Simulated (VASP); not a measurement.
BaFeO3:

```
Ba Fe O
1.0
     5.70000    0.00000    0.00000
    -2.85000    4.93634    0.00000
     0.00000    0.00000    4.90000
Ba Fe O
2 2 6
Direct
  0.33333 0.66667 0.75000
  0.66667 0.33333 0.25000
  0.00000 0.00000 0.50000
  0.00000 0.00000 0.00000
  0.14700 0.85300 0.25000
  0.85300 0.14700 0.75000
  0.85300 0.70600 0.75000
  0.14700 0.29400 0.25000
  0.70600 0.85300 0.25000
  0.29400 0.14700 0.75000
```

The cell was built by a generator and needn't be a form met in nature.

- Program: VASP 6.6.1
- Task: relaxation of cell and atoms
- Functional: PBE
- Potentials or basis: VASP PAW PBE potentials, release 64 (Ba_sv, Fe, O)
- Cutoff: 520 eV
- k mesh: 3 × 3 × 3
- Occupations: gaussian, width 0.15 eV
- Spin: collinear spin, ferromagnetic start
- Starting moments: [0.0, 0.0, 3.0, 3.0, 0.0, 0.0, 0.0, 0.0, 0.0, 0.0] μB

At the start: pressure 0.2 GPa; volume 13.79 Å³/atom.

How do energy, volume and symmetry change on relaxing?

Over 5 steps the energy falls by 4.3 meV/atom and the volume is 13.76 Å³/atom (-0.2 %); space group P6_3/mmc (No. 194, to 0.05 Å); moment 4.00 μB per cell.

The path:
```
step  energy change (eV)  largest force (eV/Å)  pressure (GPa)  volume (Å³)
   1              0.0000                0.1847            0.20       137.87
   2             -0.0384                0.0475           -0.73       138.20
   3             -0.0396                0.1061           -0.93       138.26
   4             -0.0380                0.1164            1.00       136.67
   5             -0.0426                0.0055           -0.02       137.56
```

Final structure:
```
Ba Fe O
1.0
     5.74790    0.00000    0.00000
    -2.87395    4.97782    0.00000
     0.00000    0.00000    4.80778
Ba Fe O
2 2 6
Direct
  0.33333 0.66667 0.75000
  0.66667 0.33333 0.25000
  0.00000 0.00000 0.50000
  0.00000 0.00000 0.00000
  0.14794 0.85206 0.25000
  0.85206 0.14794 0.75000
  0.85206 0.70411 0.75000
  0.14794 0.29589 0.25000
  0.70411 0.85206 0.25000
  0.29589 0.14794 0.75000
```

Caveat: the k mesh is coarse (spacing up to 0.43 Å⁻¹), so the values aren't converged; only a ferromagnetic start was run, and an antiferromagnetic order may lie lower in energy.

Time and hardware: the PBE cell relaxation behind this (10 atoms in its input) took 60 s (wall time) on 2 MPI ranks of Intel Xeon Platinum 8488C (Sapphire Rapids). The command was `mpirun -np 2 vasp_std > vasp.out`. The host was shared, so the time is rough.
